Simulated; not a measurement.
The calculation used an electronic-structure code, DFT PBE, scalar-relativistic, plane waves, PAW. All cells share a 420 eV cutoff and Γ-centred k meshes spaced at most about 0.3 Å⁻¹ (about 0.25 or finer for metals, 2π included). No spin polarisation.

These are static total energies at zero pressure.

Problem. Order these relaxed structures of Ta₃W₂ by energy, lowest first, with the energy over the lowest of them.
A.

Space group R-3m:H (No. 166). a = 3.070 Å, b = 3.070 Å, c = 32.773 Å, α = 90.00°, β = 90.00°, γ = 120.00°
```json
{"atom": "Ta", "site": "6c", "symmetry": "3m", "x": "0.3333", "y": "0.6667", "z": "0.8686"}
{"atom": "Ta", "site": "3a", "symmetry": "-3m", "x": "0.0000", "y": "0.0000", "z": "0.0000"}
{"atom": "W", "site": "6c", "symmetry": "3m", "x": "0.6667", "y": "0.3333", "z": "0.7324"}
```

B.

Space group I4/mmm (No. 139). a = 3.236 Å, b = 3.236 Å, c = 16.522 Å, α = 90.00°, β = 90.00°, γ = 90.00°
```json
{"atom": "Ta", "site": "4e", "symmetry": "4mm", "x": "0.5000", "y": "0.5000", "z": "0.3962"}
{"atom": "Ta", "site": "2b", "symmetry": "4/mmm", "x": "0.5000", "y": "0.5000", "z": "0.0000"}
{"atom": "W", "site": "4e", "symmetry": "4mm", "x": "0.5000", "y": "0.5000", "z": "0.2031"}
```

C.

Space group Fmmm (No. 69). a = 3.250 Å, b = 4.654 Å, c = 22.840 Å, α = 90.00°, β = 90.00°, γ = 90.00°
| atom | site | symmetry | x | y | z |
| --- | --- | --- | --- | --- | --- |
| Ta | 4a | mmm | 0.0000 | 0.0000 | 0.0000 |
| Ta | 8i | mm2 | 0.0000 | 0.0000 | 0.1976 |
| W | 8i | mm2 | 0.5000 | 0.0000 | 0.0990 |

D.

Space group I4/mmm (No. 139). a = 3.256 Å, b = 3.256 Å, c = 16.310 Å, α = 90.00°, β = 90.00°, γ = 90.00°
| atom | site | symmetry | x | y | z |
| --- | --- | --- | --- | --- | --- |
| Ta | 4e | 4mm | 0.5000 | 0.5000 | 0.3037 |
| Ta | 2a | 4/mmm | 0.0000 | 0.0000 | 0.0000 |
| W | 4e | 4mm | 0.0000 | 0.0000 | 0.4001 |

E.

Space group Fmmm (No. 69). a = 3.242 Å, b = 4.645 Å, c = 22.963 Å, α = 90.00°, β = 90.00°, γ = 90.00°
```
atom  site  symmetry       x       y       z
  Ta    8i       mm2  0.5000  0.0000  0.3961
  Ta    4b       mmm  0.5000  0.0000  0.0000
   W    8i       mm2  0.5000  0.0000  0.2028
```

Solution. D (0 meV/atom), B (25 meV/atom), C (38 meV/atom), E (51 meV/atom), A (403 meV/atom). Counting all near atoms (those within 1.25 times the shortest distance at each site; a plus sign parts nearer from farther groups; a slash parts the counts of unlike sites): D has Ta 8+6, W 8+6; B has Ta 8+6, W 8+6; C has Ta 8+6, W 8+6; E has Ta 8+6, W 8+6; A has Ta 12/6+6, W 6+6. All come from invented guesses. Shaken at random and relaxed again, A falls into C, 0.37 eV/atom lower, so it is a saddle point or a shallow minimum. Shaken at random and relaxed again, C came back. Shaken at random and relaxed again, E came back.

The k mesh leaves some 4 meV/atom of noise in the energy of each metallic cell. These runs have no spin–orbit coupling, which can matter for Ta and W. Cells without such a test can be saddle points. Some structure types and database cells were kept out of the candidates from the start, so a known form may be missing.
